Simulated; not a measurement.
# GdP (CsCl type): a single-point run

Aim: a sound single-point run of GdP (CsCl type). The structure is shown as the input types it.

Computed with an electronic-structure code (DFT, PBE, all-electron PAW with datasets made for the crystal, scalar-relativistic, unless a step's input says otherwise).

6 further runs of the same task are left out: 6 that didn't finish.

### Step 1. The system as given

The structure is cubic, space group Pm-3m (No. 221). The conventional cell has a = 2.952 Å, b = 2.952 Å, c = 2.952 Å, α = 90.00°, β = 90.00°, γ = 90.00°. Gd (site symmetry m-3m) has 8 P at 2.56 Å as nearest neighbours. P (site symmetry m-3m) is surrounded by 8 Gd at 2.56 Å.

Coordinates:

```cif
data_structure
_symmetry_space_group_name_H-M 'Pm-3m'
_symmetry_Int_Tables_number 221
_cell_length_a 2.9521
_cell_length_b 2.9521
_cell_length_c 2.9521
_cell_angle_alpha 90.000
_cell_angle_beta 90.000
_cell_angle_gamma 90.000
_cell_volume 25.73
loop_
_atom_site_label
_atom_site_type_symbol
_atom_site_symmetry_multiplicity
_atom_site_Wyckoff_symbol
_atom_site_fract_x
_atom_site_fract_y
_atom_site_fract_z
_atom_site_occupancy
Gd1 Gd 1 a 0.00000 0.00000 0.00000 1
P1 P 1 b 0.50000 0.50000 0.50000 1
```

### Step 2. The calculation

Contents of input.yaml:

```yaml
crystal:
  lattice:
    - [2.9521193812, 0.0, 0.0]
    - [0.0, 2.9521193812, 0.0]
    - [0.0, 0.0, 2.9521193812]
  atoms:
    - { symbol: Gd, position: [0.0, 0.0, 0.0], spin: 7.0 }
    - { symbol: P, position: [0.5, 0.5, 0.5] }
magnetization:
  spin_polarized: true
  initial_magnetization: 1
kpoints:
  mp_grid: { grid: [11, 11, 11] }
scf:
  occupations: { method: fermi_dirac, width: 0.05 }
  max_iter: 80
hamiltonian:
  xc: pbe
  pseudopotentials: { kind: all_electron, datasets: crystal }
output:
  forces: true
  stress: true
  eigenvalues: true
```

On the command line:

```console
$ dft run input.yaml --threads 1 --pin off --max-ram 3072MiB --backend cpu --events-out ev --progress --plain --runs-dir out
```

The log of the run (excerpt; [...] marks lines left out):

```text
Warning: where an SCF of this run starts from atoms to list the orders of its open shells, P (site 1, from 0) starts with -3.00 μB on its 3p shell, in the place of the -6.00 μB that the deck gives it: its open shells can hold no more by Hund's first rule. To start from spheres of the [...]
Pseudopotentials: kind: all_electron
Pseudopotential: Gd, paw, valence charge 18, recommended cutoff 300 eV (normal), Koelling and Harmon's equation, gaussian nucleus
Pseudopotential: P, paw, valence charge 5, recommended cutoff 300 eV (normal), Koelling and Harmon's equation, gaussian nucleus
Functional definition: PBE
[...]
a search for the magnetic state begins, with frozen cores and fixed partial waves. It gives no result and prints no iterations
the search for the magnetic state of this step took 10 SCF iterations with frozen cores. It stayed in its first state, in which the spheres begin
Crystal: 2 atoms, lattice volume = 25.728 Å³
Basis set: ecut = 300 eV, 305 PW (Γ), exchange–correlation on 36×36×36 points (8 copies of the dense FFT grid, shifted against one another)
Bands: 22, of which v1, the nominal top of the filled ones, is band 12 counted from 1 (11 counted from 0)
Symmetry: 48 space group operations
Space group: Pm-3m (ITA 221), of the structure as read, at distance tolerance 3.0e-5 Å
Magnetic group: BNS 221.92 (UNI 1594), of the structure as read, at distance tolerance 3.0e-5 Å
k-points: 56 of 1331
[...]
Starting moments: Σ|m| = 13 μB on 2 of 2 sites; this step starts from the density that it was given
[...]
Absolute magnetization: 7.0416 μB (∫|ρ↑−ρ↓|)
Spin contamination: 0.1676 ħ² per cell (⟨S²⟩ above its minimum at these occupations)
Per-site moments (μB) at R_I (Å): [(6.7156493291969905, 1.054601781388484), (-0.10445589647922053, 1.054601781388484)]
Free energy (F): -316000.706858 eV
[...]
E sigma→0 (E₀):  -316000.702029 eV
Entropy (-TS):   -0.009658 eV (-4.829 meV/atom)
Past the cutoff: the bands carry plane waves up to 1.75 times it, of which those up to 1.5 times it add -0.000416 eV an atom, each by itself; the spheres take 0.000188 eV an atom off the energy for waves past 1.75 times it
By the cutoff:   a pressure is off by up to 0.007 GPa (1.2 times the spheres' own share and the shells' term, over an atom's volume, and 0.004 GPa: a bound that held against runs at twice the plane waves)
Past the cutoffs: a stress includes 0.0018 GPa for waves and charges beyond them, in addition to the slope of what the spheres take
In the spheres:  the bands' charges fall short by 1.2e-6 e at most (sound up to 1e-3)
Fermi energy:    26.164361 eV
[...]
  The terms above E_closure are by the made datasets' own strengths, without shells solved beside the bands.
--- Forces (eV/Å), atoms counted from 1 ---
  atom   1  Gd    -0.00000000     0.00000000     0.00000000
  atom   2  P      0.00000000     0.00000000    -0.00000000
[...]
--- Stress (GPa, compression-positive) ---
      106.827659      -0.000000       0.000000
        0.000000     106.827659       0.000000
       -0.000000       0.000000     106.827659
  P = ⅓ Tr σ = 106.8277 GPa (1068.277 kbar)
--- Band table (eV; the first three rows and the last of 112) ---
  k-point 0 ↑: bands = ["-18.0577", "5.1747", "5.1747", "5.1747", "12.8144", "22.7991", "22.7991", "22.7991", "22.8628", "22.8628", "22.8628", "22.9961", "22.9961", "23.1942", "28.3850", "28.3850", "28.3850", "32.2610", "32.2610", "32.2610"]
[...]
```

Run time: 16 s. Hardware: 1 thread of Intel Xeon 6975P-C (Granite Rapids), shared host; peak memory 0.73 GiB.

### Step 3. Can this be trusted?

The program finished normally, with warnings (crystal datasets made, given moment on shells). It gives a pressure of 107 GPa, which is large; a structure far from rest gives such values too, whatever the setting.

In the input, magnetization.initial_magnetization is 1. The risk: unphysical spin. It still converged here, which does not make the setting sound.

To check: delete magnetization.initial_magnetization (the default then holds).

### Step 4. A check with that setting changed

Other changes include scf.max_iter.

Edit input.yaml of step 2 so:

```diff
@@ -10,3 +10,2 @@
   spin_polarized: true
-  initial_magnetization: 1
 kpoints:
@@ -15,3 +14,2 @@
   occupations: { method: fermi_dirac, width: 0.05 }
-  max_iter: 80
 hamiltonian:
```

On the command line:

```console
$ dft run input.yaml --threads 1 --pin off --max-ram 3072MiB --backend cpu --events-out ev --progress --plain --runs-dir out
```

From the output:

```text
[...]
Basis set: ecut = 300 eV, 305 PW (Γ), exchange–correlation on 36×36×36 points (8 copies of the dense FFT grid, shifted against one another)
[...]
Magnetic group: BNS 221.92 (UNI 1594), of the structure as read, at distance tolerance 3.0e-5 Å
k-points: 56 of 1331
[...]
SCF iter   1: F=—  HF=-316000.688672 eV  |F-HF|=—  |Δ(HF+E_count)|=         —  Δρ=9.22e-3 (↑9.22e-3 ↓8.38e-3)  dr2=1.22e-2  dr2_m=4.50e-4  M=6.811 μB ∫|m|=7.042 μB  β_m=0.30  ethr=4.05e-5  ⟨swp⟩=5.0  Hψ=14485  notcnv=0
preconditioner: auto → none  [metal: Δε(μ)=0.041 eV  Ē_g=12.530 eV  σ=0.050 eV  W_gap=0.20  n_scr=6 (ndim 8)  ℏωp=33.5 eV  f_vac=0.003  D(μ)=1.16/eV (n_scr^D=6)]
SCF iter   2: F=—  HF=-316000.697726 eV  |F-HF|=—  |Δ(HF+E_count)|=   9.05e-3  Δρ=6.26e-3 (↑6.26e-3 ↓5.91e-3)  dr2=5.34e-3  dr2_m=1.43e-4  M=6.812 μB ∫|m|=7.039 μB  β_m=0.65  ethr=4.05e-5  ⟨swp⟩=2.4  Hψ=4037  notcnv=0  defer=13
[...]
SCF iter   8: F=—  HF=-316000.706857 eV  |F-HF|=—  |Δ(HF+E_count)|=   5.99e-6  Δρ=3.26e-5 (↑2.00e-5 ↓3.26e-5)  dr2=4.67e-7  dr2_m=1.74e-8  M=6.814 μB ∫|m|=7.042 μB  β_m=0.85  ethr=5.15e-8  ⟨swp⟩=2.2  Hψ=3478  notcnv=0
SCF iter   9: F=-316000.706856 eV  HF=-316000.706856 eV  |F-HF|=1.09e-8  |Δ(HF+E_count)|=   2.85e-7  Δρ=4.55e-6 (↑2.98e-6 ↓4.55e-6)  dr2=1.07e-8  dr2_m=4.83e-10  M=6.814 μB ∫|m|=7.042 μB  ethr=2.03e-9  ⟨swp⟩=3.5  Hψ=4319  notcnv=0
[...]
SCF converged after 9 iterations
Magnetization: 6.8142 μB (14.9071 up, 8.0929 down)
[...]
Free energy (F): -316000.706858 eV
[...]
E sigma→0 (E₀):  -316000.702029 eV
[...]
Fermi energy:    26.164360 eV
[...]
  P = ⅓ Tr σ = 106.8275 GPa (1068.275 kbar)
[...]
```

It took 14 s on 1 thread of Intel Xeon 6975P-C (Granite Rapids), shared host; peak memory 0.72 GiB.

```csv
run,ending,energy change,pressure (GPa),abs. moment (μB),force (eV/Å),cycles,time
first try,converged,0.0 meV/atom,106.8,7.04,0.00,9,16 s
second try,converged,0,106.8,7.04,0.00,9,14 s
```

### Step 5. Results

| quantity | value |
| --- | --- |
| first try | converged, 9 SCF cycles |
| setting under test | initial_magnetization 1 |
| second try | converged, 9 SCF cycles |
| total energy | -316000.7069 eV |
| pressure | 106.83 GPa |
| absolute moment | 7.04 μB |
| largest force | 0.000 eV/Å |

In words: Both runs end at the same energy: the doubtful setting did not spoil the result here. The structure is not at rest: the sound run finds 107 GPa, so these are no properties of the relaxed crystal. 
